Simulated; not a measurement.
Theory: DFT PBE, scalar-relativistic, plane waves, PAW. Settings: cutoff 420 eV, Γ-centred meshes spaced at most about 0.3 Å⁻¹, and about 0.25 Å⁻¹ or finer for metals (2π included), Gaussian smearing. No spin polarisation.

Each guess is relaxed in cell and atoms at zero pressure, on a coarse mesh first where it starts far from rest and then on a converged one. The steps can't lower the symmetry of the start, but it can rise. Energies are static (0 K, no zero-point motion).

Two unrelaxed guesses for Al2BSb3:

Guess 1.

```
CELL_PARAMETERS angstrom
5.88783 -3.39934 0.00000
5.88783 3.39934 0.00000
0.00000 0.00000 6.45744
ATOMIC_POSITIONS crystal
Al 0.50000 0.16667 0.00038
Al 0.83333 0.50000 0.00038
Al 0.16667 0.50000 0.50038
Al 0.50000 0.83333 0.50038
B 0.16667 0.83333 0.00038
B 0.83333 0.16667 0.50038
Sb 0.50000 0.16667 0.37472
Sb 0.16667 0.83333 0.37472
Sb 0.83333 0.50000 0.37472
Sb 0.16667 0.50000 0.87472
Sb 0.83333 0.16667 0.87472
Sb 0.50000 0.83333 0.87472
```

Guess 2.

```
CELL_PARAMETERS angstrom
3.92522 0.00000 0.00000
-1.96261 3.39934 0.00000
0.00000 0.00000 19.37232
ATOMIC_POSITIONS crystal
Al 0.66667 0.33333 0.50013
Al 0.66667 0.33333 0.83346
Al 0.33333 0.66667 0.00013
Al 0.33333 0.66667 0.33346
B 0.66667 0.33333 0.16679
B 0.33333 0.66667 0.66679
Sb 0.66667 0.33333 0.29157
Sb 0.66667 0.33333 0.62491
Sb 0.66667 0.33333 0.95824
Sb 0.33333 0.66667 0.12491
Sb 0.33333 0.66667 0.45824
Sb 0.33333 0.66667 0.79157
```

Question: Which guess leads to the lower structure, and by how much?

Answer: Guess 1 ends lower, by 102 meV/atom. Guess 1: Cmc2_1 at 21.5 Å³/atom → Cmc2_1 at 25.7 Å³/atom; Guess 2: P6_3mc at 21.5 Å³/atom → P6_3mc at 26.2 Å³/atom. Counting Sb atoms around Al and B (those within 1.25 times the shortest such distance or 1.15 times the sum of covalent radii), the end of guess 1 and the end of guess 2 both have Al 4, B 4. End of guess 1. Conventional cell: a = 12.535 Å, b = 7.219 Å, c = 6.810 Å. Al is surrounded by 4 Sb at 2.69–2.70 Å; around B lie 4 Sb at 2.30–2.35 Å; around Sb on a site of symmetry 1 lie 1 B at 2.30 Å and 3 Al at 2.69 Å; 1 more site not described. End of guess 2. Conventional cell: a = 4.157 Å, c = 20.971 Å. Al on its first site has 4 Sb at 2.61–2.71 Å; B is surrounded by 1 Sb at 2.32 Å and 3 Sb at 2.50 Å; around Sb on its first site lie 1 B at 2.32 Å and 3 Al at 2.62 Å; 3 more sites not described.

Ends held by symmetry can be saddle points. Even the lowest of the cells shown lies +0.08 eV/atom against the elements. These runs have no spin–orbit coupling, which can matter for Sb. Some types were kept out of the candidates beforehand, so the set may lack a known form.
